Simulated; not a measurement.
**Property card for La$_{3}$F**

All numbers below come from DFT PBE, scalar-relativistic, plane waves, PAW.

Settings: cutoff 420 eV, Γ-centred mesh 10×10×10 on the computed 4-atom cell, Gaussian smearing of 0.10 eV; no spin polarisation.

The structure is relaxed at this level of theory with its symmetry kept, and needn't be the ground state of this composition.

Space group Pm-3m (No. 221), cubic, a = 5.160 Å. La is surrounded by 2 F at 2.58 Å and 8 La at 3.65 Å; F is surrounded by 6 La at 2.58 Å.

```json
{
  "Volume per atom": "34.35 Å³",
  "Formation energy from the elements' standard states (uncorrected)": "-0.701 eV/atom",
  "Kohn–Sham band gap": "none (metal)",
  "Density of states at the Fermi level": "6.0 states/eV per cell",
  "Orbital (Löwdin) character within 0.5 eV of the Fermi level": "La 5d 77 %, La 6s 10 %, La 4f 10 %",
  "Bader charge by site (e)": "La (3 in the cell) 0.30, F (1 in the cell) -0.90"
}
```

Spin-orbit coupling is left out, which matters for the bands of heavy elements. Spin polarisation was left out, and a magnetic state may lie lower.

The cell was found from a structure generator's guess, not taken from experiment. Löwdin shares on free-atom orbitals overweight diffuse shells.

Wall times with 4 atoms in the input, where recorded: PBE cell relaxation, 52 s; PBE single point, 1.9 min. They ran on one thread of AMD EPYC (Zen 3). The times give a sense of scale, and aren't a controlled comparison. The hosts were shared, so the times are rough. The program was a development build.
